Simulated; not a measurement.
Calculated with an electronic-structure code (gas phase, PBE0-D4/def2-TZVP geometries, no zero-point term in ΔE). CCSD(T)/CBS adds triple-zeta CCSD(T) − MP2 to the extrapolated MP2 energy (def2 sets, frozen cores). This one scheme is used for every species. Functionals use def2-TZVPP. B3LYP here is the variant with VWN-RPA as its local correlation; programs differ in this. Scalar relativity is left out up to krypton. One conformer a species, not always the lowest.

Reaction (ligand exchange at a Zn–C bond): `C[CH2][Zn][CH2]C` + H₂S → `C[CH2][Zn][SH]` + `CC`

`C[CH2][Zn][CH2]C`:

Cartesian coordinates in Å:
```
C -2.038 -1.713 -0.405
C -1.084 -1.605 0.785
Zn 0.263 -0.190 0.657
C 1.609 1.225 0.527
C 1.572 2.050 -0.760
H -1.506 -1.912 -1.339
H -2.767 -2.520 -0.276
H -2.608 -0.792 -0.556
H -0.559 -2.557 0.930
H -1.654 -1.444 1.707
H 2.596 0.763 0.646
H 1.490 1.883 1.396
H 0.613 2.558 -0.892
H 2.347 2.824 -0.774
H 1.727 1.430 -1.647
```

H₂S:

Cartesian coordinates in Å:
```
S 0.082 -0.213 -0.576
H 0.918 0.146 0.410
H -1.000 0.067 0.166
```

`C[CH2][Zn][SH]`:

```xyz
10

C    -0.088    0.102   -1.470
C    -0.639   -0.643   -0.256
Zn    0.105   -0.087    1.457
S     0.925    0.519    3.384
H     0.993   -0.027   -1.574
H    -0.544   -0.255   -2.400
H    -0.278    1.177   -1.413
H    -1.725   -0.521   -0.196
H    -0.461   -1.719   -0.356
H     1.713    1.455    2.825
```

`CC`:

Cartesian coordinates in Å:
```
C 0.236 -0.244 0.679
C -0.236 0.244 -0.679
H 0.149 0.539 1.436
H -0.352 -1.099 1.022
H 1.283 -0.556 0.649
H -0.149 -0.539 -1.437
H 0.351 1.099 -1.022
H -1.283 0.556 -0.649
```

| level | ΔE (eV) |
| --- | --- |
| revPBE-D4 | -1.35 |
| PBE0-D4 | -1.43 |
| BHLYP-D4 | -1.51 |
| ωB97X-V | -1.42 |
| ωB97M-V | -1.41 |
| B3LYP | -1.44 |
| MP2/def2-SVP | -1.29 |
| SCS-MP2/def2-TZVPP | -1.39 |

(1) What does CCSD(T)/CBS give? (Estimate.)

Largest T1 diagnostic among the species: 0.013.

Results:

(1) The calculation gave: -1.43 eV. The listed levels differ from it by 0.08, 0.00, -0.08, 0.01, 0.02, -0.01, 0.14, 0.04 eV.

From r2SCAN to r2SCAN0 (25 % exact exchange), in def2-TZVPP and without D4, ΔE moves by −0.05 eV. In def2-TZVPP, CCSD(T) changes the Hartree–Fock value by +0.29 eV (the triples alone add +0.03 eV) and MP2 by +0.28 eV. At CCSD(T), def2-SVP lies +0.15 eV from the extrapolated value and def2-TZVPP +0.06 eV.

CCSD(T)/CBS has its own doubt, a few kJ/mol, so smaller differences from it don't rank the levels.

Wall-clock times of runs on species here (3 to 15 atoms): CCSD(T)/def2-SVP single point (2 runs), 0.15 to 0.5 s each on 2 threads; PBE0-D4/def2-TZVPP single point (4 runs), 0.25 to 7.5 s each on 2 threads, plus one NVIDIA H100 GPU for one of the runs; BHLYP-D4/def2-TZVPP single point (4 runs), 0.65 to 75 s each on 2 threads, plus one NVIDIA H100 GPU for one of the runs; PBE0-D4/def2-TZVP vibrational analysis (4 runs), 2.9 s to 7.7 min each on 2 threads, plus one NVIDIA H100 GPU for one of the runs. The processor was AMD EPYC 7R13 (where recorded). Some hosts and some GPUs were shared, and the program was a development build.
